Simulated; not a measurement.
Input

```yaml
crystal:
  lattice:
    - [2.5851199748, 0.0, 0.0]
    - [0.0, 2.5851199748, 0.0]
    - [0.0, 0.0, 2.5851199748]
  atoms:
    - { symbol: Ir, position: [0.0, 0.0, 0.0] }
hamiltonian:
  xc: rpbe
  pseudopotentials:
    kind: paw
    paw:
      Ir: "pseudopotentials/Ir.paw"
basis:
  ecutwfc: 420
  fft_grid_basis: typed
kpoints:
  mp_grid: { grid: [20, 20, 20], shift: [0, 0, 0] }
magnetization:
  spin_polarized: false
scf:
  occupations: { method: fermi_dirac, width: 0.1 }
```

Output

```
Engine: dft, aarch64-unknown-linux-gnu
Pseudopotentials: kind: paw
Pseudopotential: Ir, paw, valence charge 17, recommended cutoff 420 eV (normal) 
Functional definition: RPBE
  parameter kappa = 0.804
  parameter beta = 0.06672455060314922
  exchange = rpbe_x(kappa = kappa, mu = beta*pi^2/3)
  correlation = pbe_c(beta = beta)
Crystal: 1 atoms, lattice volume = 17.276 Å³
Basis set: ecut = 420 eV, 341 PW (Γ)
Bands: 13, of which v1, the nominal top of the filled ones, is band 9 counted from 1 (8 counted from 0)
Symmetry: 48 space group operations
Space group: Pm-3m (ITA 221), of the structure as read, at distance tolerance 2.6e-5 Å
k-points: 286 of 8000
Non-local potential: Ir, projectors of the file, l = 0: 3, l = 1: 2, l = 2: 2, l = 3: 1
PAW form: soft (Blöchl's): semilocal exchange-correlation on the pseudo side does not see the compensation charge
PAW frozen core: Ir, regenerated for the run's functional, and the local potential with it (the file was generated under x = pbe(κ = 0.804, μ = 0.2195149727645171), c = pbe(β = 0.06672455060314922))
PAW one-centre angular grid: Ir, 590 points (default); XC on 64 Gauss nodes
Initial density: superposition of atomic densities (neutral atoms: chi_scale 0, normalization atom), corrected by the library's trained network
Initial wavefunctions: pseudopotential atomic-orbital guess
Functional: x = rpbe, c = pbe(β = 0.06672455060314922)
SCF iter   1: F=—  HF=-11947.805852 eV  |F-HF|=—  |Δ(HF+E_count)|=         —  Δρ=2.30e-3  dr2=3.55e-4  ethr=1.77e-3  ⟨swp⟩=4.9  Hψ=19279  notcnv=0
SCF iter   2: F=—  HF=-11947.806735 eV  |F-HF|=—  |Δ(HF+E_count)|=   8.83e-4  Δρ=1.33e-3  dr2=1.25e-4  ethr=2.09e-6  ⟨swp⟩=2.4  Hψ=7781  notcnv=0
SCF iter   3: F=—  HF=-11947.807173 eV  |F-HF|=—  |Δ(HF+E_count)|=   4.38e-4  Δρ=2.36e-4  dr2=7.56e-6  ethr=7.37e-7  ⟨swp⟩=2.0  Hψ=4790  notcnv=0
SCF iter   4: F=—  HF=-11947.807174 eV  |F-HF|=—  |Δ(HF+E_count)|=   9.51e-7  Δρ=6.74e-5  dr2=4.87e-7  ethr=4.45e-8  ⟨swp⟩=2.1  Hψ=5140  notcnv=0
iter 5 did not close the SCF: its close was put off for the readings that it lacked (scf_convergence_deferred on its scf_iter line)
SCF iter   5: F=-11947.807175 eV  HF=-11947.807175 eV  |F-HF|=3.24e-8  |Δ(HF+E_count)|=   2.64e-7  Δρ=1.42e-5  dr2=1.02e-8  ethr=2.86e-9  ⟨swp⟩=2.2  Hψ=5437  notcnv=0
SCF iter   6: F=-11947.807175 eV  HF=-11947.807175 eV  |F-HF|=1.11e-10  |Δ(HF+E_count)|=   3.57e-8  Δρ=1.36e-6  dr2=1.30e-10  ethr=6.01e-11  ⟨swp⟩=1.0  Hψ=9969  notcnv=0
SCF 1 converged in 6 iterations: F = -11947.807175 eV  dr2 = 1.30e-10
SCF converged after 6 iterations
Free energy (F): -11947.807175 eV
Harris-Foulkes:  -11947.807175 eV  (|F-HF|=1.11e-10)
Internal energy: -11947.756628 eV  (E = F + TS)
E sigma→0 (E₀):  -11947.781901 eV
Entropy (-TS):   -0.050547 eV (-50.547 meV/atom)
Fermi energy:    19.916583 eV
--- Per-component energies (eV) ---
  E_band       = -167.771438
  E_kinetic    = 621.189924
  E_local      = -1376.997326  (includes V_loc(G=0)·N_el)
  E_nonlocal   = 73.554488
  E_hartree    = 522.023852
  E_xc         = -266.718485
  E_vxc        = -297.933879  (∫ρ·V_xc dr)
  E_paw        = -9237.052584  (= ΣΔE_a)
  E_vpaw       = -231.632790  (= ΣTr[D̂ρ^β])
  E_aug_tail   = 0.000075  (compensation charges beyond the density's cutoff)
  E_ewald      = -2283.725051
  E_core_change = -0.031522  (= ΣΔE_core)
  E_smearing   = -0.050547  (= −TS)
  E_closure    = -0.000000  (closes the sum)
  Σ components = -11947.807175   (vs F -11947.807175, Δ=0.00e0)
```

The run behind this took 1.4 s of wall time on 2 threads (processor not recorded). The program was a development build.
